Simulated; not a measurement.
Trial structure of WCl6, not yet relaxed:

Space group Im-3m (No. 229). a = 7.968 Å, b = 7.968 Å, c = 7.968 Å, α = 90.00°, β = 90.00°, γ = 90.00°
| atom | site | symmetry | x | y | z |
| --- | --- | --- | --- | --- | --- |
| W | 2a | m-3m | 0.0000 | 0.0000 | 0.0000 |
| Cl | 12e | 4m.m | 0.0000 | 0.0000 | 0.7107 |

These are results of an electronic-structure code, DFT PBE, scalar-relativistic, plane waves, PAW, not measurements. Plane waves to 420 eV, a k mesh through Γ of 4×4×4 on the computed 7-atom cell and Gaussian smearing (0.10 eV); no spin polarisation.

Formation energies are uncorrected and refer to the elements' standard structures at the same level (Cl₂ as a molecule).

Q: How far from equilibrium is it?

A: The pressure is 0.3 GPa (near zero), the largest force is 0.08 eV/Å, and the energy is −0.91 eV/atom against the elements. The shortest distance is 2.31 Å.

Q: Is it a good guess?

A: A fair one: relaxing gains under 0.03 eV/atom in 8 ionic steps and ends at −0.920 eV/atom on the finer mesh. The symmetry stays Im-3m (No. 229). The volume per atom grows by 16.5 %, from 36.1 to 42.1 Å³. The shortest distance stays 2.31 Å (W–Cl). Conventional cell: a = 8.384 Å. W is surrounded by 6 Cl at 2.31 Å; Cl is surrounded by 1 W at 2.31 Å.

The last run used a 6×6×6 mesh for its 7-atom cell and Gaussian smearing of 0.02 eV. Weakly bound directions are ill-defined at this level, which has no dispersion term. Spin–orbit coupling, which can matter for W, is left out. The relaxation can't lower the symmetry of the start, and the grade says only how near the guess is to its own end. Symmetry constrained the relaxation, so the result can be a saddle point.

Wall time of the runs with 7 atoms in the input, where recorded: PBE single point, 2.2 s; PBE cell relaxation (2 runs), 9.9 to 26 s each. They ran on one thread of Intel Xeon 6975P-C (Granite Rapids). Launch command: `dft run input.yaml --threads 1 --pin off --max-ram 2048MiB --backend cpu --events-out ev --progress --plain --runs-dir out`. The times give a sense of scale, and aren't a controlled comparison. The hosts were shared, so the times are rough. The program was a development build.
